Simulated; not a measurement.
This run works on a generated trial structure, not on a known crystal.

Input and command of a plane-wave DFT calculation:

```yaml
crystal:
  lattice:
    - [2.774209, 0.0, 0.0]
    - [-1.3871045, 2.40253547, 0.0]
    - [0.0, 0.0, 12.18916552]
  atoms:
    - { symbol: Pt, position: [0.0, 0.0, 0.60542154] }
    - { symbol: Pt, position: [0.0, 0.0, 0.39457846] }
    - { symbol: Cl, position: [0.66666667, 0.33333333, 0.5] }
basis:
  ecutwfc: 420
kpoints:
  mp_grid: { grid: [8, 8, 2] }
hamiltonian:
  xc: pbe
scf:
  occupations: { method: gaussian, width: 0.2 }
  lower_state_search: "off"
output:
  forces: true
  stress: true
  eigenvalues: true
relax:
  adjacent_minimum: "off"
  f_tol: 0.08
  max_steps: 16
  cell: { stress_tol: 0.8 }
```

```bash
dft run input.yaml --threads 1 --pin off --max-ram 2560MiB --backend cpu --events-out ev --progress --plain --runs-dir out
```

Processor: Intel(R) Xeon(R) Processor @ 2.70GHz, 1 thread, on a host shared with other jobs.

Question: How long does it run, and how much memory does it take?

Answer: About 64 s, peak memory 0.37 GiB. It solves 26 bands at 20 k points (after reduction by symmetry) with about 1647 plane waves (on the last cell), in 126 SCF iterations over 16 ionic steps.
